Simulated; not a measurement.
Input deck for the program, then the block of the output on the nuclei.

The cell is a COD entry, relaxed with PBE at fixed cell and then changed (volume scaled by 0.94, ions relaxed).

```yaml
crystal:
  lattice:
    - [0.0, 2.9338603956, 2.9338603956]
    - [2.9338603956, 0.0, 2.9338603956]
    - [2.9338603956, 2.9338603956, 0.0]
  atoms:
    - { symbol: Bi, position: [0.0, 0.0, 0.0] }
    - { symbol: Se, position: [0.5, 0.5, 0.5] }
kpoints:
  mp_grid: { grid: [13, 13, 13] }
scf:
  occupations: { method: fermi_dirac, width: 0.05 }
hamiltonian:
  xc: pbe
  pseudopotentials: { kind: paw }
output:
  forces: true
  stress: true
  populations: true
  efg: { quadrupole_moments_barn: { Bi: -0.516 }, contact_densities: true }
  write_density: true
  write_potential: true
  elf: true
  volumetric_format: npy
relax:
  f_tol: 0.02
  max_steps: 60
```

```sh
dft run input.yaml --threads 1 --pin off --max-ram 3072MiB --backend cpu --events-out ev --progress --plain --runs-dir out
```

The run relaxes the ions first, and the block belongs to the relaxed positions.

Of the output, the block on the nuclei alone is shown; the set-up, the SCF iterations, energies, forces and stress are cut. One atom of each set with nearly equal values is shown.

```
--- PAW observables at the nuclei: V_zz in 10²¹ V/m², potentials from the cell's mean, atoms counted from 1 ---
  atom   1  Bi V_zz =    -0.000000   η = 0.0000   by run symmetry: forbidden   C_q = +0.0000 MHz
            electrostatic potential = -17831.981643 V   contact ρ = 17906553.490492 e/Å³
  atom   2  Se V_zz =    -0.000000   η = 0.0000   by run symmetry: forbidden
            electrostatic potential = -4714.996270 V   contact ρ = 262905.029078 e/Å³
```

The relaxation (1 step) took 5 s of wall time (4.9 s of CPU time) and 0.53 GiB at its peak, on 1 thread of Intel Xeon 6975P-C (Granite Rapids) (x86_64; 16 cores open to the job, memory cap 3.0 GiB, no GPU), a shared host with a load of 0.6 a core.

At this changed cell the PBE pressure is 11 GPa.
